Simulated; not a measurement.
Level of theory: DFT PBE, scalar-relativistic, plane waves, PAW. Settings: cutoff 420 eV, Γ-centred meshes spaced at most about 0.3 Å⁻¹ (2π included), Gaussian smearing. No spin polarisation.

These are static total energies at zero pressure.

Two relaxed structures of Sn3SeS2:

A. Space group P2_1 (No. 4), monoclinic, a = 6.257 Å, b = 4.390 Å, c = 11.885 Å, β = 100.7°. Around Sn on its first site lie 2 S at 2.70–2.71 Å, 1 Se at 2.76 Å and 2 S at 3.37–3.38 Å; Sn on its second site is surrounded by 2 S at 2.62–2.72 Å, 1 Se at 2.83 Å, 1 S at 3.27 Å and 1 Se at 3.32 Å; Sn on its third site is surrounded by 2 S at 2.63–2.73 Å, 1 Se at 2.85 Å, 1 S at 3.26 Å and 1 Se at 3.32 Å; Se has 3 Sn at 2.76–2.85 Å; S on its first site has 3 Sn at 2.62–2.72 Å; 1 more site not described.

B. Space group P-3m1 (No. 164), trigonal, a = 4.187 Å, c = 10.248 Å. Around Sn on a site of symmetry 3m lie 3 S at 2.93 Å and 3 Se at 3.01 Å; around Sn on a site of symmetry -3m lie 6 S at 2.93 Å; Se is surrounded by 6 Sn at 3.01 Å; around S lie 6 Sn at 2.93 Å.

Question: Which form is favoured at zero pressure, and by what margin per atom?

Answer: A is lower, by 25 meV/atom. A has space group P2_1 (No. 4), 26.7 Å³/atom and a gap of 0.83 eV on its mesh; B has Se and S ordered on rock salt sites, space group P-3m1 (No. 164), 25.9 Å³/atom and a gap of 0.42 eV. Counting S or Se atoms around Sn (for each partner element, those within 1.25 times its shortest distance or 1.15 times the sum of covalent radii, where it is the nearest in units of that sum or under 1.3; a plus sign parts groups by distance over the sum of covalent radii; the shortest distance is added where it exceeds 1.18 times the sum of covalent radii; a slash parts the counts of unlike sites), A has Sn 3+2 and B has Sn 6/6 from 2.9 Å. Origin: A, invented, then shaken at random and relaxed again; B, invented. Shaken at random and relaxed again, B came back. Checks on B: imaginary modes on a 2×2×1 q mesh (to 46i cm⁻¹).

No dispersion correction is applied, so the spacing and binding between layers, chains or molecules are poorly described (P2_1), and this can change margins and order among such cells. Kohn–Sham gaps at this level usually fall short of measured ones. Cells without such a test can be saddle points.
